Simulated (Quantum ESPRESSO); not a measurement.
# TiSe (Pm-3m) in Quantum ESPRESSO: further runs, part 2 of 2

Quantum ESPRESSO 7.5. Earlier steps stand in the parts before.

## Step 3: Single point, PBEsol+U, collinear spin, ferromagnetic start

Contents of pw.in:

```
&CONTROL
  calculation = 'scf'
  prefix = 'pwscf'
  outdir = './tmp'
  pseudo_dir = './pseudo'
  tprnfor = .true.
  disk_io = 'nowf'
/
&SYSTEM
  ibrav = 0
  nat = 2
  ntyp = 2
  ecutwfc = 45
  ecutrho = 360
  nbnd = 18
  occupations = 'smearing'
  smearing = 'gaussian'
  degauss = 0.00367493
  nspin = 2
  starting_magnetization(1) = 0.1667
  starting_magnetization(2) = 0
  nosym = .true.
  starting_ns_eigenvalue(1,1,1) = 0
  starting_ns_eigenvalue(2,1,1) = 0
  starting_ns_eigenvalue(3,1,1) = 0
  starting_ns_eigenvalue(4,1,1) = 1
  starting_ns_eigenvalue(5,1,1) = 1
  starting_ns_eigenvalue(1,2,1) = 0
  starting_ns_eigenvalue(2,2,1) = 0
  starting_ns_eigenvalue(3,2,1) = 0
  starting_ns_eigenvalue(4,2,1) = 0
  starting_ns_eigenvalue(5,2,1) = 0
/
&ELECTRONS
  conv_thr = 5d-07
  electron_maxstep = 100
  mixing_beta = 0.7
  mixing_ndim = 20
/
ATOMIC_SPECIES
Ti    47.8670 ti_pbesol_v1.4.uspp.F.UPF
Se    78.9710 se_pbesol_v1.uspp.F.UPF
CELL_PARAMETERS angstrom
   3.4034008100    0.0000000000    0.0000000000
   0.0000000000    3.4034008100    0.0000000000
   0.0000000000    0.0000000000    3.4034008100
ATOMIC_POSITIONS crystal
Ti     0.0000000000    0.0000000000    0.0000000000
Se     0.5000000000    0.5000000000    0.5000000000
K_POINTS automatic
6 6 6 0 0 0
HUBBARD {ortho-atomic}
U Ti-3d 7.0
```

Potentials or basis: GBRV 1.5 PBEsol.

On the command line:

```console
$ OMP_NUM_THREADS=1 mpirun -n 2 pw.x -nk 2 -in pw.in > pw.out
```

pw.out:

```text
This program is part of the open-source Quantum ESPRESSO suite
     for quantum simulation of materials; please cite
         "P. Giannozzi et al., J. Phys.:Condens. Matter 21 395502 (2009);
         "P. Giannozzi et al., J. Phys.:Condens. Matter 29 465901 (2017);
         "P. Giannozzi et al., J. Chem. Phys. 152 154105 (2020);
     in publications or presentations arising from this work. More details at

     K-points division:     npool     =       2
     Subspace diagonalization in iterative solution of the eigenvalue problem:
     a serial algorithm will be used

     G-vector sticks info
     --------------------
     sticks:   dense  smooth     PW     G-vecs:    dense   smooth      PW
     Sum        1201     593    185                30839    10827    1935

     Using Slab Decomposition

     bravais-lattice index     =            0
     lattice parameter (alat)  =       6.4315  a.u.
     unit-cell volume          =     266.0332 (a.u.)^3
     number of atoms/cell      =            2
     number of atomic types    =            2
     number of electrons       =        18.00
     number of Kohn-Sham states=           18
     kinetic-energy cutoff     =      45.0000  Ry
     charge density cutoff     =     360.0000  Ry
     scf convergence threshold =      5.0E-07
     mixing beta               =       0.7000
     number of iterations used =           20  plain     mixing
     Exchange-correlation= SLA  PW   PSX  PSC
                           (   1   4  10   8   0   0   0)
     Hubbard projectors: ortho-atomic
     Hubbard parameters of DFT+U (Dudarev formulation) in eV:
     U(Ti-3d) =  7.0000

     Internal variables: lda_plus_u =T, lda_plus_u_kind = 0

     Internal variables: orbital_resolved =F, hub_pot_fix =F, apply_U = F

     celldm(1)=   6.431495  celldm(2)=   0.000000  celldm(3)=   0.000000
     celldm(4)=   0.000000  celldm(5)=   0.000000  celldm(6)=   0.000000

     crystal axes: (cart. coord. in units of alat)
               a(1) = (   1.000000   0.000000   0.000000 )
               a(2) = (   0.000000   1.000000   0.000000 )
               a(3) = (   0.000000   0.000000   1.000000 )

     reciprocal axes: (cart. coord. in units 2 pi/alat)
               b(1) = (  1.000000  0.000000  0.000000 )
               b(2) = (  0.000000  1.000000  0.000000 )
               b(3) = (  0.000000  0.000000  1.000000 )

     PseudoPot. # 1 for Ti read from file:
     ti_pbesol_v1.4.uspp.F.UPF
     Pseudo is Ultrasoft + core correction, Zval = 12.0
     Generated by new atomic code, or converted to UPF format
     Using radial grid of  851 points,  6 beta functions with:
                l(1) =   0
                l(2) =   0
[... 138 lines left out ...]
       0.000  0.000  0.000  0.054  0.000
       0.000  0.000  0.000  0.000  0.044

     Number of occupied Hubbard levels =    1.3908

     WARNING!!! Modifying starting ns matrices according to input values

     =================== HUBBARD OCCUPATIONS ===================
     ------------------------ ATOM    1 ------------------------
     Tr[ns(  1)] (up, down, total) =   2.00000  0.00000  2.00000
     Atomic magnetic moment for atom   1 =   2.00000
     SPIN  1
     eigenvalues:
      -0.000  0.000  0.000  1.000  1.000
     eigenvectors (columns):
      -0.000  0.000  0.000 -0.442  0.897
      -1.000 -0.000 -0.002  0.000 -0.000
       0.002  0.000 -1.000 -0.000  0.000
       0.000  0.000  0.000  0.897  0.442
      -0.000 -1.000  0.000  0.000  0.000
     occupation matrix ns (before diag.):
       1.000 -0.000  0.000 -0.000  0.000
      -0.000  0.000 -0.000  0.000 -0.000
[... 113 lines left out ...]
     iteration #  9     ecut=    45.00 Ry     beta= 0.70
     Davidson diagonalization with overlap
     ethr =  7.97E-09,  avg # of iterations =  2.0

     negative rho (up, down):  0.000E+00 1.541E-03

     Magnetic moment per site  (integrated on atomic sphere of radius R)
     atom   1 (R=0.357)  charge= 10.3110  magn=  1.7589
     atom   2 (R=0.357)  charge=  5.0099  magn= -0.0344

     End of self-consistent calculation

     =================== HUBBARD OCCUPATIONS ===================
     ------------------------ ATOM    1 ------------------------
     Tr[ns(  1)] (up, down, total) =   2.12774  0.17985  2.30760
     Atomic magnetic moment for atom   1 =   1.94789
     SPIN  1
     eigenvalues:
       0.069  0.069  0.069  0.960  0.960
     eigenvectors (columns):
       0.000 -0.000  0.000 -0.828  0.561
       0.685 -0.223 -0.694  0.000 -0.000
      -0.709  0.018 -0.705 -0.000  0.000
       0.000 -0.000  0.000  0.561  0.828
       0.170  0.975 -0.146 -0.000  0.000
     occupation matrix ns (before diag.):
       0.960 -0.000  0.000  0.000  0.000
      -0.000  0.069  0.000  0.000 -0.000
[... 6 lines left out ...]
     eigenvectors (columns):
      -0.999  0.033 -0.000  0.000 -0.000
       0.000 -0.000 -0.677  0.251  0.692
      -0.000 -0.000  0.708 -0.036  0.705
      -0.033 -0.999 -0.000  0.000 -0.000
      -0.000 -0.000 -0.202 -0.967  0.153
     occupation matrix ns (before diag.):
       0.011  0.000 -0.000 -0.000 -0.000
       0.000  0.053  0.000 -0.000 -0.000
      -0.000  0.000  0.053 -0.000  0.000
      -0.000 -0.000 -0.000  0.011 -0.000
      -0.000 -0.000  0.000 -0.000  0.053

     Number of occupied Hubbard levels =    2.3076

     Number of k-points >= 100: set verbosity='high' to print the bands.

     the Fermi energy is    10.9822 ev

!    total energy              =    -162.32689947 Ry
     estimated scf accuracy    <       0.00000004 Ry
     smearing contrib. (-TS)   =      -0.00000094 Ry
     internal energy E=F+TS    =    -162.32689853 Ry

     The total energy is F=E-TS. E is the sum of the following terms:
     one-electron contribution =     -48.62774867 Ry
     hartree contribution      =      31.05768221 Ry
     xc contribution           =     -47.50678959 Ry
     ewald contribution        =     -97.36341003 Ry
     Hubbard energy            =       0.11336756 Ry

     total magnetization       =     2.00 Bohr mag/cell
     absolute magnetization    =     2.08 Bohr mag/cell

     convergence has been achieved in   9 iterations

     negative rho (up, down):  0.000E+00 1.541E-03

     Forces acting on atoms (cartesian axes, Ry/au):

     atom    1 type  1   force =    -0.00000020   -0.00000002   -0.00000011
     atom    2 type  2   force =     0.00000020    0.00000002    0.00000011

     Total force =     0.000000     Total SCF correction =     0.000006
     SCF correction compared to forces is large: reduce conv_thr to get better values

=------------------------------------------------------------------------------=
   JOB DONE.
=------------------------------------------------------------------------------=
```

It took 40 s on 2 MPI ranks of Arm Neoverse V1, shared host; peak memory 0.34 GiB.

Results:

* Free energy: -2208.5700 eV
* Band gap on the k mesh: 0.19 eV, direct
* Net moment: 2.00 μB per cell
* Absolute moment: 2.08 μB per cell
* Site moments: Ti +1.76; Se -0.03 μB
* Valence electrons inside the program's atomic spheres: Ti 10.31; Se 5.01

Eigenvalues of the final occupation matrices:
```tsv
site	spin	trace	eigenvalues
Ti 1 3d	1	2.13	0.07 0.07 0.07 0.96 0.96
Ti 1 3d	2	0.18	0.01 0.01 0.05 0.05 0.05
```

A k mesh can miss the band edges. The state reached can hang on the start; a lower one may exist.

## Step 4: Single point, PBEsol+U, collinear spin, antiferromagnetic start

Contents of pw.in:

```
&CONTROL
  calculation = 'scf'
  prefix = 'pwscf'
  outdir = './tmp'
  pseudo_dir = './pseudo'
  tprnfor = .true.
  disk_io = 'nowf'
/
&SYSTEM
  ibrav = 0
  nat = 4
  ntyp = 4
  ecutwfc = 45
  ecutrho = 360
  nbnd = 29
  occupations = 'smearing'
  smearing = 'gaussian'
  degauss = 0.00367493
  nspin = 2
  starting_magnetization(1) = 0.1667
  starting_magnetization(2) = 0
  starting_magnetization(3) = -0.1667
  starting_magnetization(4) = -0
  nosym = .true.
  starting_ns_eigenvalue(1,1,1) = 0
  starting_ns_eigenvalue(2,1,1) = 0
  starting_ns_eigenvalue(3,1,1) = 0
  starting_ns_eigenvalue(4,1,1) = 1
  starting_ns_eigenvalue(5,1,1) = 1
  starting_ns_eigenvalue(1,2,1) = 0
  starting_ns_eigenvalue(2,2,1) = 0
  starting_ns_eigenvalue(3,2,1) = 0
  starting_ns_eigenvalue(4,2,1) = 0
  starting_ns_eigenvalue(5,2,1) = 0
  starting_ns_eigenvalue(1,1,3) = 0
  starting_ns_eigenvalue(2,1,3) = 0
  starting_ns_eigenvalue(3,1,3) = 0
  starting_ns_eigenvalue(4,1,3) = 0
  starting_ns_eigenvalue(5,1,3) = 0
  starting_ns_eigenvalue(1,2,3) = 0
  starting_ns_eigenvalue(2,2,3) = 0
  starting_ns_eigenvalue(3,2,3) = 0
  starting_ns_eigenvalue(4,2,3) = 1
  starting_ns_eigenvalue(5,2,3) = 1
/
&ELECTRONS
  conv_thr = 1d-06
  electron_maxstep = 100
  mixing_beta = 0.7
  mixing_ndim = 20
/
ATOMIC_SPECIES
Ti1   47.8670 ti_pbesol_v1.4.uspp.F.UPF
Se1   78.9710 se_pbesol_v1.uspp.F.UPF
Ti2   47.8670 ti_pbesol_v1.4.uspp.F.UPF
Se2   78.9710 se_pbesol_v1.uspp.F.UPF
CELL_PARAMETERS angstrom
   3.4034008100    0.0000000000    3.4034008100
   0.0000000000    3.4034008100    0.0000000000
  -3.4034008100    0.0000000000    3.4034008100
ATOMIC_POSITIONS crystal
Ti1    0.0000000000    0.0000000000    0.0000000000
Se1    0.5000000000    0.5000000000    0.0000000000
Ti2    0.5000000000    0.0000000000    0.5000000000
Se2    0.0000000000    0.5000000000    0.5000000000
K_POINTS automatic
4 6 4 0 0 0
HUBBARD {ortho-atomic}
U Ti1-3d 7.0
U Ti2-3d 7.0
```

On the command line:

```console
$ OMP_NUM_THREADS=1 mpirun -n 2 pw.x -nk 2 -in pw.in > pw.out
```

It took 78 s on 2 MPI ranks of Arm Neoverse V1, shared host; peak memory 0.56 GiB.

Results (log left out):

| Quantity | Value |
| --- | --- |
| Free energy | -4417.3192 eV |
| Band gap on the k mesh | 0.26 eV |
| Net moment | 0.00 μB per cell |
| Absolute moment | 3.89 μB per cell |
| Site moments | Ti +1.71, -1.71; Se +0.00 μB |
| Valence electrons inside the program's atomic spheres | Ti 10.30; Se 5.00 |

Levels at points of the mesh, in eV from the valence-band top:
Spin up:
| k point | band 14 | band 15 | band 16 | band 17 | band 18 | band 19 | band 20 | band 21 | band 22 | band 23 |
| --- | --- | --- | --- | --- | --- | --- | --- | --- | --- | --- |
| (0.00, 0.00, 0.00) | -4.23 | -1.43 | -1.43 | -1.43 | -0.02 | 0.26 | 1.41 | 2.78 | 2.78 | 2.90 |
| (0.00, 0.00, -0.50) | -3.87 | -3.82 | -2.22 | -1.12 | -1.05 | 2.53 | 2.89 | 2.95 | 3.33 | 3.89 |
| (0.00, -0.50, 0.00) | -4.58 | -3.94 | -2.55 | -1.30 | -1.30 | 2.02 | 2.08 | 2.08 | 3.87 | 4.03 |
| (0.00, -0.50, -0.50) | -3.37 | -3.27 | -3.14 | -3.02 | -2.68 | 1.77 | 2.23 | 2.59 | 2.64 | 3.40 |
| (-0.50, 0.00, 0.00) | -3.87 | -3.82 | -2.22 | -1.12 | -1.05 | 2.53 | 2.89 | 2.95 | 3.33 | 3.89 |
| (-0.50, 0.00, -0.50) | -3.11 | -1.36 | -1.30 | -1.30 | -1.23 | 3.86 | 3.86 | 3.94 | 3.94 | 4.08 |
| (-0.50, -0.50, 0.00) | -3.37 | -3.27 | -3.14 | -3.02 | -2.68 | 1.77 | 2.23 | 2.59 | 2.64 | 3.40 |
| (-0.50, -0.50, -0.50) | -5.03 | -4.30 | -3.45 | -0.04 | 0.00 | 0.29 | 1.75 | 2.51 | 2.61 | 2.61 |
Spin down:
```
              k point  band 14  band 15  band 16  band 17  band 18  band 19  band 20  band 21  band 22  band 23
   (0.00, 0.00, 0.00)    -4.23    -1.43    -1.43    -1.43    -0.02     0.26     1.41     2.78     2.78     2.90
  (0.00, 0.00, -0.50)    -3.87    -3.82    -2.22    -1.12    -1.05     2.53     2.89     2.95     3.33     3.89
  (0.00, -0.50, 0.00)    -4.58    -3.94    -2.55    -1.30    -1.30     2.02     2.08     2.08     3.87     4.03
 (0.00, -0.50, -0.50)    -3.37    -3.27    -3.14    -3.02    -2.68     1.77     2.23     2.59     2.64     3.40
  (-0.50, 0.00, 0.00)    -3.87    -3.82    -2.22    -1.12    -1.05     2.53     2.89     2.95     3.33     3.89
 (-0.50, 0.00, -0.50)    -3.11    -1.36    -1.30    -1.30    -1.23     3.86     3.86     3.94     3.94     4.08
 (-0.50, -0.50, 0.00)    -3.37    -3.27    -3.14    -3.02    -2.68     1.77     2.23     2.59     2.64     3.40
(-0.50, -0.50, -0.50)    -5.03    -4.30    -3.45    -0.04     0.00     0.29     1.75     2.51     2.61     2.61
```

Eigenvalues of the final occupation matrices:
| site | spin | trace | eigenvalues |
| --- | --- | --- | --- |
| Ti1 1 3d | 1 | 2.11 | 0.07 0.07 0.07 0.95 0.95 |
| Ti1 1 3d | 2 | 0.20 | 0.02 0.02 0.05 0.06 0.06 |
| Ti2 3 3d | 1 | 0.20 | 0.02 0.02 0.05 0.06 0.06 |
| Ti2 3 3d | 2 | 2.11 | 0.07 0.07 0.07 0.95 0.95 |

Caveat: the k mesh is coarse. A k mesh can miss the band edges.

## Step 5: Overview

```csv
spin,fixed moment (μB),k mesh,moments locked,magnetic state asked for,formal shell electrons,SCF threshold,gap on the mesh (eV),moment (μB)
"collinear, zero start",0.0,6 × 6 × 6,total,nm_spin,1 d2,5e-07 Ry,-,0.00
"collinear, ferromagnetic start",-,6 × 6 × 6,none,fm,1 d2,5e-07 Ry,0.19,2.00
"collinear, antiferromagnetic start",-,4 × 6 × 4,none,afm_doubled,"1 d2, 3 d2",1e-06 Ry,0.26,0.00
```

Alike in all rows: task single point; level PBEsol+U; potentials or basis GBRV 1.5 PBEsol; Ti d U = 7 eV; cell as given; cutoff (eV) 612; smearing gaussian 0.05 eV.

Caveats: the total moment is fixed, so each spin has its own Fermi level (some runs).

Absolute energies hang on the potentials; compare differences alone.
